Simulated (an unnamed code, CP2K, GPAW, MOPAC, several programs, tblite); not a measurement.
## What each method gives for AlP (h-MgO type)

AlP in the h-MgO structure, relaxed with r2SCAN in the unnamed code, was computed with several methods. The symmetry is P6_3/mmc (No. 194, hexagonal); a = 4.049 Å, c = 5.530 Å in the conventional setting, 19.63 Å³ an atom. Al is surrounded by 5 P at 2.34–2.77 Å; P is surrounded by 5 Al at 2.34–2.77 Å. Values at 0 K without nuclear motion; spin polarisation is off, and the phase may be a hypothetical one.

```xyz
4
Lattice="4.0488 0.0000 0.0000 -2.0244 3.5063 0.0000 0.0000 0.0000 5.5300" Properties=species:S:1:pos:R:3 pbc="T T T"
Al    0.0000    2.3376    1.3825
Al    2.0244    1.1688    4.1475
P     2.0244    1.1688    1.3825
P     0.0000    2.3376    4.1475
```

Gaps and times are for a single point on this cell; volume and bulk modulus come from each method's own relaxation or energy curve at fixed shape, which is too stiff where a cell has free coordinates or axes. Times are rough, from shared hosts (Arm Neoverse V2), and each method has its own mesh and cell size. A double dagger marks a value from a curve with shape and coordinates held. A star marks a curve whose lowest point is an end point. PM6 (MOPAC), PM7 (MOPAC), GFN1-xTB (tblite), GFN2-xTB (tblite) treat a cluster of cells at its zone centre, which samples few k points: where these miss a band edge, the gap comes out too large for that reason alone. Gaps from k meshes are read at a limited set of points (mesh, symmetry points, PBE's band edges), so each method's own least gap may be somewhat smaller. xTB and the PM methods were fitted mostly to molecules, and can miss a solid's gap by electronvolts. Minimal bases can be far off for gaps. Curves at held shape can't give the bulk modulus of a layered or molecular crystal, so none is listed. d marks a direct gap, i an indirect one (no mark: not told apart), a dash a value that wasn't computed or didn't pass its checks.

```csv
method,kind,gap (eV),own volume (Å³/atom),bulk modulus (GPa),atoms computed,processor time
light PBE (260 eV and a coarse mesh),light plane-wave,overlap 0.55,–,–,4,0.86 s
PBE,semilocal,overlap 0.53,19.89,–,4,4.8 s
PBE/SZV (CP2K),small basis,overlap 0.45,21.52*‡,–,4,–
GFN1-xTB (tblite),tight binding,0.24,–,–,72,–
GFN2-xTB (tblite),tight binding,0.91,20.16‡,–,72,–
PBE/DZVP (CP2K),small basis,overlap 0.51,20.04‡,–,4,–
r2SCAN,semilocal,overlap 0.44,19.63,–,4,14 s
PM7 (MOPAC),semi-empirical,0,19.89‡,–,72,–
PM6 (MOPAC),semi-empirical,2.74,–,–,72,–
PBE/single zeta (GPAW),small basis,overlap 0.69,–,–,4,–
```

Volumes against r2SCAN's: PBE +1.3 %.

With PBE and r2SCAN the bands overlap or touch, or nearly. Semilocal functionals can close a real gap, so this doesn't show a metal; small gaps of other methods may in turn close between the points read or with spin-orbit coupling, and the solid may be a semimetal.
